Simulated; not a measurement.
## Bi started on an O site in bixbyite In2O3, 80 atoms, charge −1 (first site at 0.610, 0.345, 0.382 in fractions of the cell)

All numbers come from an electronic-structure code (PAW, plane waves, no spin–orbit coupling) at the single k point (¼, ¼, ¼) without its symmetry partners. The atoms were relaxed with PBEsol in a fixed cell; other functionals are single points on those atoms unless said otherwise. The valence top and gap of the host come from its small cell on a dense mesh, with the band extrema sought between the mesh points, lined up by the mean potential, PBEsol gap 1.04 eV, r²SCAN gap 1.65 eV. The charge correction uses an assumed dielectric constant of 9.

Cell: a = 10.161 Å, b = 10.161 Å, c = 10.161 Å, α = 90.00°, β = 90.00°, γ = 90.00°.

Nearest atoms after relaxation, from the placed atom (for vacancies from the middle of the vacant sites): O at 2.24 Å, In at 2.60 Å, In at 2.72 Å, In at 2.74 Å, In at 3.08 Å, O at 3.10 Å, O at 3.20 Å, O at 3.28 Å.

Chemical potentials μ are those of reference phases of the elements at zero temperature by the same functional (the usual solids, diamond for C, grey Sn, and the molecules H2, N2, O2, F2, Cl2, Br2 and S8).

```tsv
functional	E(defect) − E(host) − Σ nμ + q·E_VBM (eV)	monopole (eV)	alignment (eV)	formation energy at E_F = VBM (eV)	moment (μB)	wall time, shared host
PBEsol	10.51	0.22	-0.23	10.50	0 (no spin)	15 s on NVIDIA GB300 (relaxation)
r²SCAN	12.02	0.22	-0.23	12.01	0 (no spin)	7.3 s on NVIDIA GB300
```

How does the monopole term follow by hand for this cubic cell?

q²·α·e²/(4πε₀)/(2εL) with the Madelung constant α = 2.837 and e²/4πε₀ = 14.40 eV·Å: 1 × 2.837 × 14.40 / (2 × 9 × 10.161) = 0.22 eV.

r²SCAN one-electron levels near the gap (the ten most localised at most), from the host's valence top, not corrected for the charge's images:

```csv
level (eV),spin,filling,atoms sharing it,element of the atom with most weight
-0.04,both,2.00,36.3,spread
-0.01,both,2.00,32.7,spread
0.01,both,2.00,34.5,spread
0.02,both,2.00,41.3,spread
0.04,both,2.00,40.1,spread
0.05,both,2.00,38.8,spread
0.12,both,2.00,37.4,spread
0.20,both,2.00,16.7,O
1.63,both,2.00,8.2,Bi
1.79,both,2.00,6.1,Bi
```

The charge may sit partly in a band of the host, at the cell's one k point and not at the band edge; then the formation energy is too high and the charge correction doesn't apply as it stands.

All elements are taken at their own reference at once; growth conditions shift these energies, within the limits that competing phases set.

One k point and a cell of this size can leave errors of several tenths of an eV in such numbers.
